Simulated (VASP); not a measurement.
Runs of VASP 6.6.1 on CsRe. The structure is cubic, space group F-43m (No. 216). Conventional cell: a = 6.845 Å, b = 6.845 Å, c = 6.845 Å, α = 90.00°, β = 90.00°, γ = 90.00°. Cs (site symmetry -43m) is surrounded by 4 Re at 2.96 Å. Re (site symmetry -43m) has 4 Cs at 2.96 Å as nearest neighbours. The cell was built by a generator and needn't be a form met in nature.

```csv
level,potentials or basis,pressure (GPa)
BLYP,"VASP PAW PBE potentials, release 64 (Cs_sv, Re)",2.2
PW91,"VASP PAW PBE potentials, release 64 (Cs_sv, Re)",-0.9
AM05,"VASP PAW PBE potentials, release 64 (Cs_sv, Re)",-2.4
RPBE,"VASP PAW PBE potentials, release 64 (Cs_sv, Re)",0.5
revPBE,"VASP PAW PBE potentials, release 64 (Cs_sv, Re)",(b)
PBEsol,"VASP PAW PBE potentials, release 64 (Cs_sv, Re)",(a)
SCAN,"VASP PAW PBE potentials, release 64 (Cs_sv, Re)",-0.8
LDA,"VASP PAW LDA potentials, release 64 (Cs_sv, Re)",-4.0
r2SCAN,"VASP PAW PBE potentials, release 64 (Cs_sv, Re)",-1.3
TPSS,"VASP PAW PBE potentials, release 64 (Cs_sv, Re)",-1.3
PBE,"VASP PAW PBE potentials, release 64 (Cs_sv, Re)",-0.8
```

Alike in all rows: task band structure; no spin polarisation; cell as given; k mesh 7 × 7 × 7; cutoff (eV) 520; smearing fermi-dirac 0.05 eV.

Problem. Estimate the missing entries.

Solution. (a) -3.0; (b) 0.1.

Caveats: the PAW data sets were made with another functional, which shifts forces and pressure a little (some runs).

Run times: 11 timed runs behind this (inputs of 2 atoms) needed 68 s to 6.7 min of wall time each (median 96 s), on one MPI rank of Intel Xeon Platinum 8259CL (Skylake/Cascade Lake). For example: LDA band structure, 68 s; PBE band structure, 82 s; revPBE band structure, 91 s; RPBE band structure, 96 s; TPSS band structure, 5.9 min; SCAN band structure, 6.7 min. Each time covers all that its run computed. The hosts were shared, so the times are rough.
